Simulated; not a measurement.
Below is a relaxed structure of Sn₃Pb₂S₅. The cell was found from a structure generator's guess, not taken from experiment.

Computed with DFT PBE, scalar-relativistic, plane waves, PAW. Cutoff 420 eV, Γ-centred mesh, Gaussian smearing, no spin polarisation.

```cif
data_structure
_symmetry_space_group_name_H-M 'P 1'
_symmetry_Int_Tables_number 1
_cell_length_a 4.2103
_cell_length_b 4.2103
_cell_length_c 17.2206
_cell_angle_alpha 96.753
_cell_angle_beta 96.753
_cell_angle_gamma 59.486
_cell_volume 260.57
loop_
_atom_site_label
_atom_site_type_symbol
_atom_site_fract_x
_atom_site_fract_y
_atom_site_fract_z
_atom_site_occupancy
Sn1 Sn 0.98474 0.98474 0.99455 1
Sn2 Sn 0.58566 0.58566 0.79871 1
Sn3 Sn 0.78149 0.78149 0.39661 1
Pb1 Pb 0.17549 0.17549 0.59773 1
Pb2 Pb 0.37506 0.37506 0.19572 1
S1 S 0.25806 0.25806 0.89444 1
S2 S 0.85859 0.85859 0.69918 1
S3 S 0.45626 0.45626 0.49185 1
S4 S 0.05802 0.05802 0.29708 1
S5 S 0.65584 0.65584 0.08973 1
```

The zero of energy is the elements' standard structures at the same level; no fitted shifts are applied. The references include grey tin.

Q: Find its symmetry and describe it.

A: Cm (No. 8), with Sn and Pb ordered on rock salt sites. Conventional cell: a = 7.311 Å, b = 4.178 Å, c = 17.221 Å, β = 97.8°. Sn on its first site has 3 S at 2.81–2.84 Å and 3 S at 3.05–3.09 Å; Sn on its second site is surrounded by 3 S at 2.80–2.85 Å and 3 S at 3.05–3.09 Å; Pb on its first site is surrounded by 6 S at 2.92–3.08 Å; S on its first site is surrounded by 3 Sn at 2.81–2.85 Å and 3 Sn at 3.05–3.09 Å; 6 more sites not described.

Q: How far does it lie from the elements in energy?

A: −0.464 eV/atom. A negative formation energy is needed for stability but isn't enough: competing phases decide.

Q: Is it a metal?

A: No, the gap on the 10×10×2 mesh is 0.15 eV.

The last run used a 10×10×2 mesh (in the run's order of axes) for its 10-atom cell and Gaussian smearing of 0.01 eV. Spin–orbit coupling, which can matter for Pb, is left out. Kohn–Sham gaps at this level usually fall short of measured ones. The missing spin–orbit coupling can work the other way here. The reference form of S is held partly by dispersion forces, which this level lacks. Small gaps are read on the mesh alone, and bands can cross between its points. A later test with randomly moved atoms came back to the same energy, though modes that don't fit the test's cell weren't probed.

Wall-clock times with 10 atoms in the input, where recorded: PBE single point, 9.7 s; PBE cell relaxation, 9.2 min. They ran on 4 threads of Intel Xeon at 2.5 GHz (Skylake/Cascade Lake). Launch command: `dft run input.yaml --threads 4 --pin off --max-ram 8192MiB --backend cpu --events-out ev --progress --plain --runs-dir out`. This isn't a like-for-like benchmark. The hosts were shared, and the program was a development build.
